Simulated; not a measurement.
**Quadrupolar parameters in ZrP2O7**

The cell is a structure deposited in the COD, its atoms then relaxed with PBE in this cell.

Space group Pa-3 (No. 205); a = 8.2450 Å.

```
site  Wyckoff  site symmetry       x       y       z
  Zr       4a           .-3.  0.0000  0.0000  0.0000
   P       8c            .3.  0.3895  0.3895  0.3895
 O13      24d              1  0.2183  0.4009  0.4505
 O37       4b           .-3.  0.5000  0.5000  0.5000
```

One atom of each set is listed.

Computed with an electronic-structure code: DFT, PBE, plane waves and PAW (field gradients read without the response of the frozen cores, which leaves them typically 4 to 6 % off), scalar-relativistic, 420 eV cutoff, Γ-centred 3×3×3 k-points, Fermi–Dirac smearing 0.02 eV.

V_zz is the principal component of the electric field gradient with the largest magnitude, η = (V_xx − V_yy)/V_zz and C_Q = eQV_zz/h. ν_Q = 3|C_Q|/[2I(2I − 1)].

Zr-91: I = 5/2, Q = -176.0 mb; 17O: I = 5/2, Q = -25.58 mb. Quadrupole moments are those of Pyykkö's year-2017 table.

**Question.** What field gradients does the calculation give at each kind of site?

**Answer.** 

```
site  atoms                                first shell  C_Q (MHz)     η  ν_Q (MHz)
  Zr      4                              6 O at 2.02 Å       31.3  0.00       4.70
 O13     24  1 P at 1.50 Å, 1 Zr at 2.02 Å, angle 159°      -5.56  0.08      0.834
 O37      4                  2 P at 1.58 Å, angle 180°      -10.1  0.00       1.52
```

An axis of threefold or higher order runs through Zr and O37, so V_zz lies along it and η is zero. At O13 V_zz points along the shorter of its two bonds, to P (within 5°).

P has no stable isotope with a ground-state quadrupole moment in the table, so these sites are left out.

At this cell the PBE pressure is 13 GPa, so with PBE the cell would grow if it were relaxed. The entry's cell may itself be off. Without spin–orbit coupling (the program notes it for Zr) the gradients can shift by some per cent, and by up to a factor of two, as the program warns. The database positions were far from equilibrium, so the relaxed structure may not be the compound's real one.

Time and hardware: the run behind this (40 atoms in its input) took 54 s (wall time) on one thread of Arm Neoverse V1. The command was `dft run input.yaml --threads 1 --pin off --max-ram 3072MiB --backend cpu --events-out ev --progress --plain --runs-dir out`. The host was shared with other jobs. The program was a development build.
